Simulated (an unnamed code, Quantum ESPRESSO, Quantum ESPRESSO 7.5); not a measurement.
**Band edges of 2H-MoS2, 1 layer under strain**

Wanted: deformation of the bands of 2H-MoS2, 1 layer, driven from Python.

Program: Quantum ESPRESSO 7.5. Level of theory: plane-wave DFT, PBE, GBRV ultrasoft pseudopotentials (geometry by the unnamed code with PAW datasets; geometry under PBE). Results are calculated unless marked as measured.

## (1) The structure

The cell holds 3 atoms: 2 S and 1 Mo. Its edges and angles: a = 3.180 Å, b = 3.180 Å, c = 18.263 Å, α = 90.0°, β = 90.0°, γ = 120.0°. It derives from MoS2. Vacuum lies along c.

## (2) Geometry from the unnamed code

A relaxation in the unnamed code fixes the structure of this slab for the runs on it.

Input file input.yaml:

```yaml
crystal:
  lattice:
    - [3.18, 0.0, 0.0]
    - [-1.59, 2.753960784, 0.0]
    - [0.0, 0.0, 18.262597738]
  atoms:
    - { symbol: S, position: [0.3333333333, 0.6666666667, 0.4106754202] }
    - { symbol: Mo, position: [0.0, 0.0, 0.5] }
    - { symbol: S, position: [0.3333333333, 0.6666666667, 0.5893245798] }
kpoints:
  mp_grid: { grid: [12, 12, 1] }
hamiltonian:
  xc: pbe
scf:
  occupations: { method: fermi_dirac, width: 0.05 }
  convergence: { dr2_threshold: 1.0e-08 }
efield:
  axis: 3
  dipole_correction: true
  ramp_position: 0.97
  ramp_width: 0.04
relax:
  f_tol: 0.01
  cell: { fix: [c, alpha, beta] }
output:
  write_potential: true
  write_density: true
  volumetric_format: npy
```

Run with:

```bash
dft run input.yaml --threads 2 --pin off --max-ram 4096MiB --backend cpu --events-out ev --progress --plain --runs-dir out
```

Numbers of over 12 decimals in the logs are rounded to 6 here.

The log of the run:

```text
Warning: relax.cell: scf.convergence.dr2_threshold = 1e-8 eV is looser than the 3e-10 eV advised for a relaxation that steers and ends on the stress (1e-10 eV for each atom of the cell: 3). What an SCF threshold leaves in a stress goes as its square root, and in the free energy as the threshold itself, and one threshold admits the most on a small cell: [figures from the program's tests cut] Set scf.convergence.dr2_threshold to 3e-10 eV or tighter. The threshold is an SCF's pass mark: one that does not reach it within its budget of iterations ends unconverged, or closes short of it on a stop that the run arms, and scf.convergence.dr2_threshold's page says what that costs each kind of run
Engine: dft, aarch64-unknown-linux-gnu
Pseudopotentials: kind: paw
Pseudopotential: S, paw, valence charge 6, recommended cutoff 420 eV (normal), S.paw
Pseudopotential: Mo, paw, valence charge 14, recommended cutoff 420 eV (normal), Mo.paw
Functional definition: PBE
  parameter kappa = 0.804
  parameter beta = 0.066725
  exchange = pbe_x(kappa = kappa, mu = beta*pi^2/3)
  correlation = pbe_c(beta = beta)
Crystal: 3 atoms, lattice volume = 159.936 Å³
Basis set: ecut = 420 eV, 3121 PW (Γ), exchange–correlation on 48×48×250 points (8 copies of the dense FFT grid, shifted against one another)
Bands: 17, of which v1, the nominal top of the filled ones, is band 13 counted from 1 (12 counted from 0)
Symmetry: 6 space group operations
k-points: 19 of 144 (time reversal used)
Non-local potential: S, projectors of the file, l = 0: 2, l = 1: 2, l = 2: 2
Non-local potential: Mo, projectors of the file, l = 0: 3, l = 1: 2, l = 2: 2, l = 3: 1
PAW form: soft (Blöchl's): semilocal exchange-correlation on the pseudo side does not see the compensation charge
PAW one-centre angular grid: S, 110 points (default); XC on 64 Gauss nodes
PAW one-centre angular grid: Mo, 590 points (default); XC on 64 Gauss nodes
Initial density: superposition of atomic densities (neutral atoms: chi_scale 0, normalization atom), corrected by the library's trained network
Initial wavefunctions: pseudopotential atomic-orbital guess
Functional: x = pbe(κ = 0.804, μ = 0.219515), c = pbe(β = 0.066725)
SCF iter   1: F=—  HF=-6762.728546 eV  |F-HF|=—  |Δ(HF+E_count)|=         —  Δρ=3.16e-3  dr2=5.07e-3  ethr=1.77e-3  p=0.001 e·Å  D=7.12e-4 V/Å  ΔV_dip=-0.01 eV  dr2_dipole=2.96e-6  V_vac-E_F(+/−)=5.11/5.13 eV  ⟨swp⟩=9.7  Hψ=2315  notcnv=0
efield: sawtooth ramp at fractional position 0.9700 (set: `efield.ramp_position`, or a place that a band, a saddle search or an elastic batch's reference lends), width 0.0400; the density the first Hamiltonian is built on has a dipole p = 0.001 e·Å; the dipole correction subtracts the counter field D = 7.12e-4 V/Å, which shifts the + side's vacuum level by -0.01 eV against the − side's; the planar-averaged density in the ramp window peaks in size at 5.8e-5 e/Å³
preconditioner: auto → none  [insulator: Δε(μ)=1.673 eV  Ē_g=7.767 eV  σ=0.050 eV  W_gap=1.00  n_scr=10 (ndim 8)  ℏωp=12.5 eV  f_vac=0.627  D(μ)=0.00/eV (n_scr^D=0)  ε∞_Penn≈3.6]
SCF iter   2: F=—  HF=-6762.735495 eV  |F-HF|=—  |Δ(HF+E_count)|=   6.95e-3  Δρ=1.98e-3  dr2=8.51e-3  ethr=1.95e-5  p=-0.001 e·Å  D=-5.83e-4 V/Å  ΔV_dip=0.01 eV  dr2_dipole=4.25e-5  V_vac-E_F(+/−)=5.14/5.13 eV  ⟨swp⟩=2.3  Hψ=761  notcnv=0
SCF iter   3: F=—  HF=-6762.737929 eV  |F-HF|=—  |Δ(HF+E_count)|=   2.43e-3  Δρ=1.98e-3  dr2=1.63e-2  ethr=1.95e-5  p=0.002 e·Å  D=2.56e-3 V/Å  ΔV_dip=-0.05 eV  dr2_dipole=3.70e-4  V_vac-E_F(+/−)=4.97/5.02 eV  ⟨swp⟩=2.1  Hψ=554  notcnv=0
SCF iter   4: F=—  HF=-6762.736325 eV  |F-HF|=—  |Δ(HF+E_count)|=   1.60e-3  Δρ=1.07e-3  dr2=1.40e-3  ethr=1.95e-5  p=-0.001 e·Å  D=-1.25e-3 V/Å  ΔV_dip=0.02 eV  dr2_dipole=1.21e-4  V_vac-E_F(+/−)=5.06/5.04 eV  ⟨swp⟩=2.0  Hψ=402  notcnv=0
SCF iter   5: F=—  HF=-6762.737247 eV  |F-HF|=—  |Δ(HF+E_count)|=   9.22e-4  Δρ=2.04e-4  dr2=4.25e-5  ethr=5.39e-6  p=0.000 e·Å  D=1.81e-4 V/Å  ΔV_dip=-0.00 eV  dr2_dipole=2.69e-6  V_vac-E_F(+/−)=5.03/5.04 eV  ⟨swp⟩=2.5  Hψ=455  notcnv=0
SCF iter   6: F=—  HF=-6762.737225 eV  |F-HF|=—  |Δ(HF+E_count)|=   2.22e-5  Δρ=5.33e-5  dr2=8.66e-6  ethr=1.63e-7  p=-0.000 e·Å  D=-9.95e-6 V/Å  ΔV_dip=0.00 eV  dr2_dipole=1.14e-8  V_vac-E_F(+/−)=5.04/5.04 eV  ⟨swp⟩=2.5  Hψ=569  notcnv=0
SCF iter   7: F=—  HF=-6762.737107 eV  |F-HF|=—  |Δ(HF+E_count)|=   1.18e-4  Δρ=1.53e-5  dr2=3.80e-7  ethr=3.33e-8  p=0.000 e·Å  D=7.70e-7 V/Å  ΔV_dip=-0.00 eV  dr2_dipole=3.04e-11  V_vac-E_F(+/−)=5.04/5.04 eV  ⟨swp⟩=2.2  Hψ=494  notcnv=0
SCF iter   8: F=—  HF=-6762.737107 eV  |F-HF|=—  |Δ(HF+E_count)|=   1.72e-7  Δρ=4.42e-6  dr2=1.22e-8  ethr=1.46e-9  p=-0.000 e·Å  D=-4.97e-6 V/Å  ΔV_dip=0.00 eV  dr2_dipole=2.05e-10  V_vac-E_F(+/−)=5.04/5.04 eV  ⟨swp⟩=2.2  Hψ=490  notcnv=0
SCF iter   9: F=-6762.737108 eV  HF=-6762.737107 eV  |F-HF|=9.05e-9  |Δ(HF+E_count)|=   7.27e-8  Δρ=9.04e-7  dr2=5.05e-10  ethr=3.85e-11  p=-0.000 e·Å  D=-1.36e-6 V/Å  ΔV_dip=0.00 eV  dr2_dipole=6.79e-12  V_vac-E_F(+/−)=5.04/5.04 eV  ⟨swp⟩=9.8  Hψ=2229  notcnv=0
SCF 1 converged in 9 iterations: F = -6762.737108 eV  dr2 = 5.05e-10
  greatest PAW one-centre occupation: 0.998 electrons in one spin orbital (limit 2), on the Mo atom at site 1 (counted from 0), in its partial waves of l = 0
relax step   1: F+E_penalty+E_count = -6762.73710750 eV  Δ(F+E_penalty+E_count) = +0.000e0 eV  max|allowed force component| = 1.139e0 eV/Å  Δτ_max = 0.0000 Å  P = -1.937 GPa  Ω = 159.936 Å³  fix = [c, alpha, beta]  reactions: c -3.722 GPa  (9 SCF iters, accepted)
Crystal: 3 atoms, lattice volume = 165.309 Å³
Basis set: ecut = 420 eV, 3313 PW (Γ), exchange–correlation on 48×48×250 points (8 copies of the dense FFT grid, shifted against one another)
Initial density: handed on by an earlier stage of this run
Initial wavefunctions: those handed on with the density
iter 1 solved again at ethr=2.21e-4 eV; its pass at ethr=3.10e-3 eV (dr2=5.74e-2 eV) is discarded
SCF iter   1: F=—  HF=-6762.766459 eV  |F-HF|=—  |Δ(HF+E_count)|=         —  Δρ=6.15e-3  dr2=6.75e-2  ethr=2.21e-4  p=-0.000 e·Å  D=-1.23e-6 V/Å  ΔV_dip=0.00 eV  dr2_dipole=1.21e-11  V_vac-E_F(+/−)=5.16/5.16 eV  ⟨swp⟩=1.7  Hψ=2492  notcnv=0
[...]
SCF iter   5: F=—  HF=-6762.815726 eV  |F-HF|=—  |Δ(HF+E_count)|=   4.28e-5  Δρ=1.27e-4  dr2=1.76e-5  ethr=2.38e-6  p=0.000 e·Å  D=1.84e-4 V/Å  ΔV_dip=-0.00 eV  dr2_dipole=1.95e-6  V_vac-E_F(+/−)=5.09/5.09 eV  ⟨swp⟩=2.5  Hψ=465  notcnv=0
SCF iter   6: F=—  HF=-6762.815762 eV  |F-HF|=—  |Δ(HF+E_count)|=   3.65e-5  Δρ=1.50e-4  dr2=3.62e-4  ethr=6.79e-8  p=-0.001 e·Å  D=-1.41e-3 V/Å  ΔV_dip=0.03 eV  dr2_dipole=1.08e-4  V_vac-E_F(+/−)=5.10/5.08 eV  ⟨swp⟩=3.6  Hψ=686  notcnv=0
SCF iter   7: F=—  HF=-6762.815723 eV  |F-HF|=—  |Δ(HF+E_count)|=   3.90e-5  Δρ=2.15e-5  dr2=2.62e-6  ethr=6.79e-8  p=-0.000 e·Å  D=-8.07e-5 V/Å  ΔV_dip=0.00 eV  dr2_dipole=3.15e-7  V_vac-E_F(+/−)=5.09/5.09 eV  ⟨swp⟩=2.6  Hψ=498  notcnv=0
SCF iter   8: F=—  HF=-6762.815603 eV  |F-HF|=—  |Δ(HF+E_count)|=   1.20e-4  Δρ=5.57e-6  dr2=5.60e-8  ethr=1.01e-8  p=-0.000 e·Å  D=-9.14e-6 V/Å  ΔV_dip=0.00 eV  dr2_dipole=1.25e-9  V_vac-E_F(+/−)=5.09/5.09 eV  ⟨swp⟩=2.3  Hψ=405  notcnv=0
SCF iter   9: F=-6762.815603 eV  HF=-6762.815603 eV  |F-HF|=5.13e-10  |Δ(HF+E_count)|=   5.99e-9  Δρ=6.35e-7  dr2=7.74e-10  ethr=3.85e-11  p=-0.000 e·Å  D=-2.08e-7 V/Å  ΔV_dip=0.00 eV  dr2_dipole=1.99e-12  V_vac-E_F(+/−)=5.09/5.09 eV  ⟨swp⟩=10.5  Hψ=2397  notcnv=0
SCF 3 converged in 9 iterations: F = -6762.815603 eV  dr2 = 7.74e-10
relax step   3: F+E_penalty+E_count = -6762.81560340 eV  Δ(F+E_penalty+E_count) = -6.360e-2 eV  max|allowed force component| = 8.164e-2 eV/Å  Δτ_max = 0.0672 Å  P = -0.177 GPa  Ω = 160.593 Å³  energy of the carried Pulay correction = -2.315e-5 eV  fix = [c, alpha, beta]  reactions: c -0.256 GPa  (9 SCF iters, accepted)
[...]
relax step   4: F+E_penalty+E_count = -6762.81600062 eV  Δ(F+E_penalty+E_count) = -3.972e-4 eV  max|allowed force component| = 5.836e-3 eV/Å  Δτ_max = 0.0035 Å  P = -0.012 GPa  Ω = 160.416 Å³  energy of the carried Pulay correction = -1.691e-5 eV  fix = [c, alpha, beta]  reactions: c -0.019 GPa  (8 SCF iters, accepted)
Initial wavefunctions: pseudopotential atomic-orbital guess (no wavefunctions were taken with the density)
iter 1 solved again at ethr=9.87e-8 eV; its pass at ethr=3.10e-3 eV (dr2=2.57e-5 eV) is discarded
SCF iter   1: F=—  HF=-6762.815967 eV  |F-HF|=—  |Δ(HF+E_count)|=         —  Δρ=2.28e-5  dr2=1.97e-8  ethr=9.87e-8  p=0.000 e·Å  D=2.47e-7 V/Å  ΔV_dip=-0.00 eV  dr2_dipole=3.62e-10  V_vac-E_F(+/−)=5.09/5.09 eV  ⟨swp⟩=4.4  Hψ=3556  notcnv=0
efield: sawtooth ramp at fractional position 0.9700 (set: `efield.ramp_position`, or a place that a band, a saddle search or an elastic batch's reference lends), width 0.0400; the density the first Hamiltonian is built on has a dipole p = 0.000 e·Å; the dipole correction subtracts the counter field D = 2.47e-7 V/Å, which shifts the + side's vacuum level by -0.00 eV against the − side's; the planar-averaged density in the ramp window peaks in size at 2.9e-6 e/Å³
preconditioner: auto → none  [insulator: Δε(μ)=1.657 eV  Ē_g=8.019 eV  σ=0.050 eV  W_gap=1.00  n_scr=10 (ndim 8)  ℏωp=12.4 eV  f_vac=0.634  D(μ)=0.00/eV (n_scr^D=0)  ε∞_Penn≈3.4]
SCF iter   2: F=—  HF=-6762.815955 eV  |F-HF|=—  |Δ(HF+E_count)|=   1.27e-5  Δρ=1.14e-5  dr2=2.84e-8  ethr=7.57e-11  p=-0.000 e·Å  D=-1.40e-5 V/Å  ΔV_dip=0.00 eV  dr2_dipole=7.08e-9  V_vac-E_F(+/−)=5.09/5.09 eV  ⟨swp⟩=3.5  Hψ=836  notcnv=0
SCF iter   3: F=—  HF=-6762.815983 eV  |F-HF|=—  |Δ(HF+E_count)|=   2.85e-5  Δρ=8.10e-6  dr2=2.17e-7  ethr=7.57e-11  p=0.000 e·Å  D=3.17e-5 V/Å  ΔV_dip=-0.00 eV  dr2_dipole=6.43e-8  V_vac-E_F(+/−)=5.09/5.09 eV  ⟨swp⟩=3.4  Hψ=576  notcnv=0  recentre
SCF iter   4: F=-6762.816015 eV  HF=-6762.816014 eV  |F-HF|=1.70e-6  |Δ(HF+E_count)|=   3.04e-5  Δρ=9.59e-7  dr2=5.49e-10  ethr=3.85e-11  p=-0.000 e·Å  D=-3.27e-6 V/Å  ΔV_dip=0.00 eV  dr2_dipole=2.09e-11  V_vac-E_F(+/−)=5.09/5.09 eV  ⟨swp⟩=9.7  Hψ=2605  notcnv=0
SCF 5 converged in 4 iterations: F = -6762.816015 eV  dr2 = 5.49e-10
relax step   5: F+E_penalty+E_count = -6762.81601525 eV  Δ(F+E_penalty+E_count) = -1.462e-5 eV  max|allowed force component| = 5.840e-3 eV/Å  Δτ_max = 0.0000 Å  P = -0.012 GPa  Ω = 160.416 Å³  fix = [c, alpha, beta]  reactions: c -0.018 GPa  stress off target by 8.99e-3 GPa on what of the cell is left free  SCF on the basis re-selected at this cell (its energy is not comparable with the rows above)  (4 SCF iters)
basis re-selected at this cell: Δ(F+E_penalty+E_count) = -1.462e-5 eV, ΔP = +0.000 GPa vs the last step (what re-selecting the basis moved, of the pressure what is left beyond the Pulay correction that the steps carried, after the strain that the cell walked since its last selection, with what the two solves' SCF thresholds leave and, on support functions, any second-order correction that the steps lacked; it is no m [...]
WARN: The input density's exchange-correlation potential varies sharply where the density is thin. Do not read a vacuum level from v_tot or v_xc, or from such a field of the output density. On a cell that repeats whose density bears no net charge and no dipole along the vacuum's axis use v_es (v_loc + v_h of the components); under efield.dipole_correction with no amplitude use v_es + v_field, which holds any external [...]
SCF converged after 4 iterations
Free energy (F): -6762.816015 eV
Harris-Foulkes:  -6762.816014 eV  (|F-HF|=1.70e-6)
Internal energy: -6762.816015 eV  (E = F + TS)
E sigma→0 (E₀):  -6762.816015 eV
Fermi energy:    0.311658 eV
Dipole field:    D = 0.000004 V/Å  (p = 0.000003 e·Å, saw-weighted, corrected)
Work function:   Φ+ = 5.0921 eV   Φ− = 5.0921 eV
Levels:          The Fermi level and band energies are counted from a zero that moves with the ramp; work functions are not
--- Per-component energies (eV) ---
  E_band       = -435.546067
  E_kinetic    = 654.875421
  E_local      = -14043.934962  (includes V_loc(G=0)·N_el)
  E_nonlocal   = 199.060156
  E_hartree    = 6656.025536
  E_xc         = -378.027882
  E_vxc        = -404.334492  (∫ρ·V_xc dr)
  E_paw        = -4401.469300  (= ΣΔE_a)
  E_vpaw       = -153.266288  (= ΣTr[D̂ρ^β])
  E_aug_tail   = 0.000043  (compensation charges beyond the density's cutoff)
  E_efield     = 0.000000  (sawtooth field / dipole correction)
  E_vefield    = -0.000017  (∫n·V_field dr)
  E_ewald      = 4550.654972
  E_smearing   = -0.000000  (= −TS)
  E_closure    = 0.000000  (closes the sum)
  Σ components = -6762.816015   (vs F -6762.816015, Δ=0.00e0)
--- Forces (eV/Å), atoms counted from 1 ---
  atom   1  S      0.00000000    -0.00000000     0.00583864
  atom   2  Mo    -0.00000000    -0.00000000    -0.00000871
  atom   3  S      0.00000000    -0.00000000    -0.00583351
  max |Σ_I F_I| component: 3.58e-6 eV/Å
--- Stress (GPa, compression-positive) ---
       -0.008986       0.000000       0.000000
        0.000000      -0.008986       0.000000
        0.000000       0.000000      -0.018215
  P = ⅓ Tr σ = -0.0121 GPa (-0.121 kbar)
--- Band table (eV; the first three rows and the last of 19) ---
  k-point 0: bands = [... 9 lower, -2.3025, -2.0400, -2.0400, -0.5374, 2.2167, 2.2167, 2.4637, 2.4637]
  k-point 1: bands = [... 9 lower, -2.7942, -2.2023, -1.7045, -0.5894, 2.0836, 2.1882, 2.3486, 2.3953]
  k-point 2: bands = [... 9 lower, -2.7395, -2.5850, -1.6123, -0.8233, 1.7587, 2.0299, 2.0805, 2.8049]
  k-point 18: bands = [... 9 lower, -4.0779, -3.3983, -2.6779, -0.5557, 1.1197, 2.5229, 2.9895, 4.3053]
--- Relaxed structure (4 steps of the walk, 4 accepted, 1 SCFs on fresh bases) ---
  F+E_penalty+E_count = -6762.81601525 eV   max|allowed force component| = 5.840e-3 eV/Å   (the final SCF, on the basis selected at the relaxed cell)
  cell:  # Å, volume = 160.4159 Å³
    - [3.184763, 0.0, 0]
    - [-1.592381, 2.758086, 0]
    - [0, 0, 18.262597738]
  atoms:
    - { symbol: S, position: [0.333333, 0.666667, 0.414417] }
    - { symbol: Mo, position: [0, -2.8783559898885975e-17, 0.500000] }
    - { symbol: S, position: [0.333333, 0.666667, 0.585583] }
```

Elapsed: 22 s, on 2 threads of Arm Neoverse N1, shared host; peak memory 0.38 GiB; 42 s of CPU time.

The steps of the relaxation:

| step | energy less that of the first step (eV) | largest force component (eV/Å) | pressure (GPa) | volume (Å³) |
| --- | --- | --- | --- | --- |
| 1 | 0.0000 | 1.1387 | -1.94 | 159.94 |
| 2 | -0.0149 | 0.9341 | 0.67 | 165.31 |
| 3 | -0.0785 | 0.0816 | -0.18 | 160.59 |
| 4 | -0.0789 | 0.0058 | -0.01 | 160.42 |
| 5* | -0.0789 | 0.0058 | -0.01 | 160.42 |

Relaxation steps marked * repeat the geometry before them on a plane-wave basis chosen anew for their cell, so energy and pressure can jump there.

Forces are held to the 6 operations that the run works with; a distortion that breaks them can't arise in this run.

| cell as run | before | after | change |
| --- | --- | --- | --- |
| a (Å) | 3.180 | 3.185 | +0.1 % |
| b (Å) | 3.180 | 3.185 | +0.1 % |

The atoms that moved most (Å, along periodic axes as changes of fractional coordinates times the final cell, across vacuum about the mean position):

| atom | dx | dy | dz | length |
| --- | --- | --- | --- | --- |
| S3 | 0.000 | 0.000 | -0.068 | 0.068 |
| S1 | 0.000 | 0.000 | 0.068 | 0.068 |

The relaxed structure:

```xyz
3
Lattice="3.1848 0.0000 0.0000 -1.5924 2.7581 0.0000 0.0000 0.0000 18.2626" Properties=species:S:1:pos:R:3
S     0.0000    1.8387    7.5683
Mo    0.0000    0.0000    9.1313
S     0.0000    1.8387   10.6943
```

Read from the output:

```
free energy                                                      : -6762.8160 eV
Fermi energy                                                     : 0.3117 eV
gap by band count                                                : 1.657 eV
symmetry operations                                              : 6
dipole along the normal                                          : 3.19e-6 e·Å
vacuum level at the upper face over a Fermi level inside the gap : 5.092 eV
vacuum level at the lower face over a Fermi level inside the gap : 5.092 eV
```

[end of part 1 of 2]

[Logs are printed without paths, hosts, clocks, repeated set-up lines and the standing remarks that a program may print on its own settings, such as how far it seeks lower states.]

[Hosts, paths, dates, database ids (printed as entryN), source tags and the programs' standing remarks are cut or masked in the printed files.]

[Maps of the electrostatic potential energy from the unnamed code leave out the sawtooth potential of an applied field or a dipole correction, so their vacuum need not be flat; planar profiles and work functions include it.]
